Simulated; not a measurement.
The elements of this relaxed trial crystal are hidden behind letters.

```
lattice vectors (Å)
   4.9450    0.0000    0.0000
  -2.4725    4.2825    0.0000
   0.0000    0.0000    3.9147
fractional positions
X 0.3333 0.6667 0.7500
X 0.6667 0.3333 0.2500
Z 0.1851 0.3702 0.2500
Z 0.6298 0.8149 0.2500
Z 0.1851 0.8149 0.2500
Z 0.8149 0.6298 0.7500
Z 0.3702 0.1851 0.7500
Z 0.8149 0.1851 0.7500
```

These are results of an electronic-structure code, DFT PBE, scalar-relativistic, plane waves, PAW, and for the lanthanide a 4f-in-core norm-conserving potential, not measurements. Cutoff 690 eV, Γ-centred 6×6×8 mesh (8-atom cell), Gaussian smearing of 0.02 eV, no spin polarisation.

```
Space group                              : P6_3/mmc (No. 194)
Conventional cell                        : a = 4.945 Å, c = 3.915 Å
Volume per atom                          : 10.36 Å³
Density                                  : 6.14 g/cm³
Formation energy                         : −0.431 eV/atom
Gap on the 6×6×8 mesh of the 8-atom cell : 0.68 eV
```

Energies are uncorrected and count from the elements' standard states at the same level.

Task: X is a lanthanide and Z is an s-block element of period 1. Which elements are they?

Result: X = Sm, Z = H, so the formula is SmH3, here in the Ni3Sn (D0_19) type. Density times volume gives a mean mass of 6.14 × 10.36/1.6605 = 38.3 u per atom, and this set has 38.3 u. Among the elements that the hints allow, noble gases aside, only these give it. Sm has 6 H at 2.33 Å and 6 H at 2.48 Å; around H lie 2 H at 2.20 Å, 2 Sm at 2.33 Å, 2 Sm at 2.48 Å, 4 H at 2.52 Å and 2 H at 2.75 Å.

Kohn–Sham gaps at this level usually fall short of measured ones. A structure relaxed within its symmetry needn't be a true minimum. Another cell of SmH3 relaxed alike, in Pm-3n, lies 100 meV/atom lower, so this cell isn't the stable form at this level.

The lanthanide is trivalent by construction, without f bands, f moments or other valences. The reference runs of the other elements, and any phases without the lanthanide, used 420 eV, which shifts energies against them by under 10 meV/atom. The lanthanide's reference is the lowest of its hcp, dhcp and fcc cells.

Wall time of the runs with 8 atoms in the input, where recorded: PBE single point, 8.1 s; PBE cell relaxation (3 runs), 36 to 49 s each. They ran on one thread of Intel Xeon at 2.7 GHz. Launch command: `dft run input.yaml --threads 1 --pin off --max-ram 2560MiB --backend cpu --events-out ev --progress --plain --runs-dir out`. This isn't a like-for-like benchmark. The hosts were shared, so the times are rough. The program was a development build.
